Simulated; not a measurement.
# PtTe2: a single-point run

Wanted: a converged single-point run for PtTe2, and a check of what comes out. The structure is shown as the input types it.

Computed with an electronic-structure code (density functional or hybrid calculation with the settings of its input, plane waves, unless a step's input says otherwise).

3 further runs of the same task are left out: 1 for a known fault of the program, 2 that didn't finish.

## Step 1: The structure to begin with

The structure is trigonal, space group P-3m1 (No. 164). Conventional cell: a = 4.038 Å, b = 4.038 Å, c = 5.311 Å, α = 90.00°, β = 90.00°, γ = 120.00°. Around Pt (site symmetry -3m) lie 6 Te at 2.70 Å. Around Te (site symmetry 3m) lie 3 Pt at 2.70 Å.

Coordinates:

```cif
data_structure
_symmetry_space_group_name_H-M 'P-3m1'
_symmetry_Int_Tables_number 164
_cell_length_a 4.0382
_cell_length_b 4.0382
_cell_length_c 5.3110
_cell_angle_alpha 90.000
_cell_angle_beta 90.000
_cell_angle_gamma 120.000
_cell_volume 75.00
loop_
_atom_site_label
_atom_site_type_symbol
_atom_site_symmetry_multiplicity
_atom_site_Wyckoff_symbol
_atom_site_fract_x
_atom_site_fract_y
_atom_site_fract_z
_atom_site_occupancy
Pt1 Pt 1 a 0.00000 0.00000 0.00000 1
Te1 Te 2 d 0.33333 0.66667 0.25685 1
```

## Step 2: The calculation

Input file input.yaml:

```yaml
crystal:
  lattice:
    - [4.0381770495, 0.0, 0.0]
    - [-2.0190885248, 3.4971639098, 0.0]
    - [0.0, 0.0, 5.3109615756]
  atoms:
    - { symbol: Pt, position: [0.0, 0.0, 0.0] }
    - { symbol: Te, position: [0.3333333333, 0.6666666667, 0.2568463255] }
    - { symbol: Te, position: [0.6666666667, 0.3333333333, 0.7431536745] }
kpoints:
  mp_grid: { grid: [6, 6, 4] }
hamiltonian:
  xc: pbesol
scf:
  occupations: { method: gaussian, width: 1.5 }
  n_extra_bands: 4
output:
  forces: true
  stress: true
  eigenvalues: true
```

Launch:

```bash
> dft run input.yaml --threads 4 --pin off --max-ram 3686MiB --backend cpu --events-out ev --progress --plain --runs-dir out
```

What happens when this is run?

This run ends as converged. That alone doesn't make the input a sound one.

The suspect setting: scf.occupations.width is 1.5. A smearing this wide moves electrons out of filled levels into empty ones.

To check: set scf.occupations.width to 0.05.

Timing: of two timed runs behind this (inputs of 3 atoms), the shorter took 3.6 s of wall time and the longer 3.8 s, on 4 threads (processor not recorded). The program was a development build.
